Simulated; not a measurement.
Pressure against volume in Zn₃S₂O

The structure comes from a generated guess, relaxed at this level; another structure or a mixture of phases may lie lower.

All numbers below come from DFT PBE, scalar-relativistic, plane waves, PAW. Settings of the last relaxation (6-atom cell): 420 eV, 10×10×10 k points, Gaussian smearing of 0.02 eV, no spin polarisation.

```xyz
6
Lattice="-1.8437 1.8437 7.5798 1.8437 -1.8437 7.5798 1.8437 1.8437 -7.5798" Properties=species:S:1:pos:R:3 pbc="T T T"
Zn    0.0000    1.8437    0.9597
Zn    1.8437    0.0000    3.7899
Zn    0.0000    1.8437    6.6201
S     0.0000    0.0000   12.7872
S     0.0000    0.0000    2.3724
O     0.0000    0.0000    7.5798
```

The cell was set to several volumes, with shape and atoms relaxed at each where symmetry leaves them free. Pressure is positive in compression, and energies count from the lowest row.

```
row  V (Å³/atom)  P (GPa)  ΔE (meV/atom)  gap on mesh (eV)
  1       15.116    13.86           80.0              1.56
  2       15.631     9.57           42.5              1.41
  3       16.147        ?              ?                 ?
  4       16.662     2.70            4.2              1.20
  5       17.177     0.00            0.0              1.11
  6       17.692    -2.30            3.8              1.04
  7       18.208    -4.26           14.5              0.97
  8       18.895    -6.42           37.5              0.88
```

Question: Find B = −V·ΔP/ΔV from rows 4 and 6 and from rows 1 and 2, and from the two its slope B′ and its value B0 at zero pressure.

Answer: Rows 4 and 6 give −(16.662 + 17.692)/2 × (-2.30 − (2.70))/(17.692 − 16.662) = 83.4 GPa at a mean pressure of 0.20 GPa. Rows 1 and 2 give −(15.116 + 15.631)/2 × (9.57 − (13.86))/(15.631 − 15.116) = 128.1 GPa at a mean pressure of 11.71 GPa. So B′ = (128.1 − 83.4)/(11.71 − (0.20)) = 3.88 and B0 = 83.4 − 3.88 × (0.20) = 82.6 GPa. A third-order Birch–Murnaghan fit to all the energies gives B0 = 82.8 GPa and B′ = 4.2.

Question: Estimate the pressure and energy of row 3.

Answer: From row 5, V0 = 17.177 × (1 + (0.00)/82.6) = 17.177 Å³/atom. Murnaghan's form P = (B0/B′)·[(V0/V)^B′ − 1] gives (82.6/3.88) × [(17.177/16.147)^3.88 − 1] = 5.77 GPa; the computed pressure is 5.87 GPa, so the estimate is off by -0.10 GPa. The work of compression from row 4, with the mean of the two pressures, gives ΔE = 4.2 + (5.77 + 2.70)/2 × (16.662 − 16.147)/160.2 × 1000 = 17.8 meV/atom (1 eV/Å³ = 160.2 GPa); the computed value is 17.8 meV/atom.

Question: Fit the gap against pressure through the other rows and estimate it at the computed pressure of row 3.

Answer: Over the 7 rows the mean pressure is 1.8786 GPa and the mean gap is 1.167 eV. The sums of products of deviations are S_xx = 330.9 and S_xy = 10.83, so the slope is 10.83/330.9 = 0.03273 (r = 1.00, rms misfit 0.01 eV). At 5.87 GPa the line gives 1.167 + (0.03273) × (5.87 − 1.8786) = 1.30 eV. The computed value is 1.29 eV, so the line is off by +0.01 eV, less than the largest miss among the fitted rows (0.02 eV).

Kohn–Sham gaps at this level usually fall short of measured ones. All volumes keep the k mesh of the relaxed cell. A structure relaxed within its symmetry needn't be a true minimum.

Wall times with 6 atoms in the input, where recorded: PBE fixed-volume relaxation (7 runs), 4.3 to 5.9 min each; PBE cell relaxation, 5.4 min. They ran on one thread of Intel Xeon at 2.5 GHz (Skylake/Cascade Lake). Launch command: `dft run input.yaml --threads 1 --pin off --max-ram 2560MiB --backend cpu --events-out ev --progress --plain --runs-dir out`. This isn't a like-for-like benchmark. The hosts were shared with other jobs. The program was a development build.
